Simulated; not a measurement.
## Structure optimisation: lutetium, dhcp

All numbers below come from DFT, BLYP, plane waves (420 eV) with PAW, scalar-relativistic. (PAW data from PBE, frozen cores regenerated.)

k-point mesh 10×10×3, Fermi-Dirac smearing 0.1 eV, no spin polarisation. Cell and atoms relax.

Starting structure:

```yaml
crystal:
  lattice:
    - [3.4681188152, 0.0, 0.0]
    - [-1.7340594076, 3.0034789973, 0.0]
    - [0.0, 0.0, 11.3268760505]
  atoms:
    - { symbol: Lu, position: [0.0, 0.0, 0.0] }
    - { symbol: Lu, position: [0.0, 0.0, 0.5] }
    - { symbol: Lu, position: [0.3333333333, 0.6666666667, 0.25] }
    - { symbol: Lu, position: [0.6666666667, 0.3333333333, 0.75] }
hamiltonian:
  xc: blyp
  pseudopotentials:
    kind: paw
    paw:
      Lu: "pseudopotentials/Lu.paw"
basis:
  ecutwfc: 420
  fft_grid_basis: typed
kpoints:
  mp_grid: { grid: [10, 10, 3], shift: [0, 0, 0] }
magnetization:
  spin_polarized: false
scf:
  occupations: { method: fermi_dirac, width: 0.1 }
relax:
  max_steps: 60
  f_tol: 0.01
  cell: {}
```

Question: What cell does the relaxation end in?

Answer: P6_3/mmc with a = 3.500 Å, c = 11.207 Å (c/a = 3.202); 29.72 Å³ per atom against 29.50 at the start (0.8 %).

Question: How much energy does the relaxation gain?

Answer: 1.6 meV per atom.

The BLYP relaxation behind this (4 atoms in its input) took 38 s of wall time on 2 threads (processor not recorded). The program was a development build.
